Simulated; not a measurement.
A relaxed cell of TaF3 is given with its symmetry left out. The cell was found from a structure generator's guess, not taken from experiment.

Method: DFT PBE, scalar-relativistic, plane waves, PAW. Cutoff 420 eV, Γ-centred mesh, Gaussian smearing, no spin polarisation.

```cif
data_structure
_symmetry_space_group_name_H-M 'P 1'
_symmetry_Int_Tables_number 1
_cell_length_a 3.3476
_cell_length_b 3.3476
_cell_length_c 7.0492
_cell_angle_alpha 90.000
_cell_angle_beta 90.000
_cell_angle_gamma 90.000
_cell_volume 79.00
loop_
_atom_site_label
_atom_site_type_symbol
_atom_site_fract_x
_atom_site_fract_y
_atom_site_fract_z
_atom_site_occupancy
Ta1 Ta 0.50000 0.50000 0.50000 1
F1 F 0.00000 0.00000 0.50000 1
F2 F 0.50000 0.50000 0.23525 1
F3 F 0.50000 0.50000 0.76475 1
```

Formation energies are uncorrected and refer to the elements' standard structures at the same level (F₂ as a molecule).

**Question.** Find its symmetry and describe it.

**Answer.** P4/mmm (No. 123). Conventional cell: a = 3.348 Å, c = 7.049 Å. Ta is surrounded by 2 F at 1.87 Å and 4 F at 2.37 Å; F on a site of symmetry 4/mmm is surrounded by 4 Ta at 2.37 Å; F on a site of symmetry 4mm has 1 Ta at 1.87 Å.

**Question.** How far does it lie from the elements in energy?

**Answer.** −2.18 eV/atom.

**Question.** Is it a metal?

**Answer.** Yes, bands cross the Fermi level on the 14×14×8 mesh.

The last run used a 14×14×8 mesh (in the run's order of axes) for its 4-atom cell and Gaussian smearing of 0.10 eV. No dispersion correction is applied, so the spacing and binding between layers, chains or molecules are poorly described. Spin–orbit coupling, which can matter for Ta, is left out. A structure relaxed within its symmetry needn't be a true minimum. Another cell of TaF3 relaxed alike but with spin, in R-3m, lies 244 meV/atom lower, so this cell isn't the stable form at this level.

Wall times with 4 atoms in the input, where recorded: PBE single point (3 runs), 1 to 4.5 s each; PBE cell relaxation (3 runs), 25 s to 1.7 min each. They ran on one thread of Intel Xeon 6975P-C (Granite Rapids). Launch command: `dft run input.yaml --threads 1 --pin off --max-ram 2560MiB --backend cpu --events-out ev --progress --plain --runs-dir out`. This isn't a like-for-like benchmark. The hosts were shared with other jobs. The program was a development build.
